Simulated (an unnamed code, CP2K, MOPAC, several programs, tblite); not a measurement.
Energy against volume for SnS in the rocksalt structure, at fixed shape and fractional coordinates, computed by several methods (PBE and r2SCAN, where shown, with plane waves in the unnamed code); the cell shown is that of r2SCAN. The symmetry is Fm-3m (No. 225, cubic); conventional cell a = 5.807 Å, 24.48 Å³ an atom. Around Sn lie 6 S at 2.90 Å; around S lie 6 Sn at 2.90 Å. All values are calculated for a non-magnetic cell, which may be hypothetical. Energies count from each curve's lowest point; fits are third-order Birch-Murnaghan.

```yaml
crystal:
  lattice:
    - [0.00000, 2.90357, 2.90357]
    - [2.90357, 0.00000, 2.90357]
    - [2.90357, 2.90357, 0.00000]
  atoms:
    - { symbol: Sn, position: [0.00000, 0.00000, 0.00000] }
    - { symbol: S, position: [0.50000, 0.50000, 0.50000] }
```

**Question.** PBE/DZVP (CP2K), on the shape of the cell shown, gives
```csv
V (Å³/atom),E (meV/atom)
21.542,116.39
23.010,35.25
24.479,0.58
25.948,0.00
27.417,24.58
```
What equilibrium volume and bulk modulus follow?

**Answer.** V₀ = 25.22 Å³ an atom and B₀ = 54 GPa.

**Question.** r2SCAN, on the shape of its own relaxed cell, gives
```tsv
V (Å³/atom)	E (meV/atom)
23.010	14.12
23.745	2.44
24.479	0.00
25.213	5.48
25.948	17.77
```
What equilibrium volume and bulk modulus follow?

**Answer.** V₀ = 24.32 Å³ an atom and B₀ = 59 GPa.

GFN2-xTB (tblite), on the shape of the cell shown, as a cluster of 64 atoms at the zone centre:

| V (Å³/atom) | E (meV/atom) |
| --- | --- |
| 21.542 | 182.29 |
| 23.010 | 105.97 |
| 24.479 | 57.98 |
| 25.948 | 25.06 |
| 27.417 | 0.00 |

The lowest point is an end point, so the minimum isn't bracketed.

**Question.** PBE/SZV (CP2K), on the shape of the cell shown, gives
```
V (Å³/atom)  E (meV/atom)
     21.542         94.71
     23.010         17.80
     24.479          0.00
     25.948         24.71
     27.417         79.85
```
What equilibrium volume and bulk modulus follow?

**Answer.** V₀ = 24.28 Å³ an atom and B₀ = 79 GPa.

PM7 (MOPAC), on the shape of the cell shown, as a cluster of 64 atoms at the zone centre:

| V (Å³/atom) | E (meV/atom) |
| --- | --- |
| 21.542 | 0.00 |
| 23.010 | 118.19 |
| 24.479 | 282.13 |
| 25.948 | 469.74 |
| 27.417 | 672.89 |

The lowest point is an end point, so the minimum isn't bracketed.

Wall times: r2SCAN single point in the unnamed code (5 runs, 2 atoms), 1.3 to 1.6 s each on 2 threads. They ran on Arm Neoverse V1. Each time covers all that its run computed. The hosts were shared, and the unnamed code was a development build.
